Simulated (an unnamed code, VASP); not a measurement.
**Zr: VASP beside the unnamed code**

Contents of POSCAR:

```
Zr
1.0
    5.3634298198      0.0000000000      0.0000000000
   -2.6817149099      4.6448664754      0.0000000000
    0.0000000000      0.0000000000      3.2880156722
Zr
3
Direct
    0.0000000000      0.0000000000      0.0000000000
    0.3333333333      0.6666666667      0.5000000000
    0.6666666667      0.3333333333      0.5000000000
```

The input INCAR.step1:

```
ALGO     = Normal         # electronic algorithm
EDIFF    = 1E-4           # SCF threshold, eV
ENCUT    = 600            # plane-wave cutoff, eV
GGA      = PE             # functional
ISMEAR   = 0              # smearing method
LASPH    = T              # aspherical terms in the spheres
LCHARG   = F              # write CHGCAR
LREAL    = F              # projectors in reciprocal space
LWAVE    = T              # write WAVECAR
NELM     = 100            # most SCF steps
PREC     = Accurate       # precision mode
SIGMA    = 0.1            # smearing width, eV
```

Contents of INCAR.step2:

```
ALGO     = Normal         # electronic algorithm
EDIFF    = 1E-7           # SCF threshold, eV
EDIFFG   = -0.04          # ionic threshold
ENCUT    = 600            # plane-wave cutoff, eV
IBRION   = 2              # ionic algorithm
ISIF     = 3              # what is computed and relaxed
ISMEAR   = 0              # smearing method
ISTART   = 1            
LASPH    = T              # aspherical terms in the spheres
LCHARG   = F              # write CHGCAR
LMIXTAU  = T            
LREAL    = F              # projectors in reciprocal space
LWAVE    = F              # write WAVECAR
METAGGA  = R2SCAN         # meta-GGA
NELM     = 100            # most SCF steps
NSW      = 90             # ionic steps
PREC     = Accurate       # precision mode
SIGMA    = 0.1            # smearing width, eV
```

File KPOINTS:

```
k-points
0
Gamma
  6 6 6
```

Input for the unnamed code:

```yaml
crystal:
  lattice:
    - [5.3634298198, 0.0, 0.0]
    - [-2.6817149099, 4.6448664754, 0.0]
    - [0.0, 0.0, 3.2880156722]
  atoms:
    - { symbol: Zr, position: [0.0, 0.0, 0.0] }
    - { symbol: Zr, position: [0.3333333333, 0.6666666667, 0.5] }
    - { symbol: Zr, position: [0.6666666667, 0.3333333333, 0.5] }
basis:
  ecutwfc: 500
kpoints:
  mp_grid: { grid: [6, 6, 6] }
hamiltonian:
  xc: r2scan
scf:
  occupations: { method: gaussian, width: 0.1 }
  lower_state_search: "off"
output:
  forces: true
  stress: true
  eigenvalues: true
relax:
  adjacent_minimum: "off"
  f_tol: 0.04
  max_steps: 70
  cell: { stress_tol: 0.4 }
```

Alike in both runs: task relaxation of cell and atoms; functional r2SCAN; k mesh 6 × 6 × 6; occupations gaussian, width 0.1 eV; no spin polarisation.

|  | VASP | unnamed code |
| --- | --- | --- |
| version | VASP 6.6.1 | unnamed code |
| potentials or method | VASP PAW PBE potentials, release 64 (Zr_sv) | scalar-relativistic, plane waves, PAW |
| plane-wave cutoff (eV) | 600 | 500 |
| valence electrons in the cell | 36 | 36 |

|  | VASP | unnamed code | unnamed code less VASP |
| --- | --- | --- | --- |
| gap on the k mesh at the Fermi level, each at its own relaxed structure (eV) | none | none | - |
| relaxed volume (Å³/atom) | 23.12 | 23.13 | +0.009 |
| relaxed cell length with the largest relative difference (Å) | 3.166 | 3.167 | +0.0011 |
| energy change over the relaxation (meV/atom) | -179 | -179 | -0.4 |

A gap of «none» marks a metal or a gap that the smearing closes.

Caveats: the volume moved by over 15 % (VASP); the PAW data sets were made with another functional, which shifts forces and pressure a little (VASP).
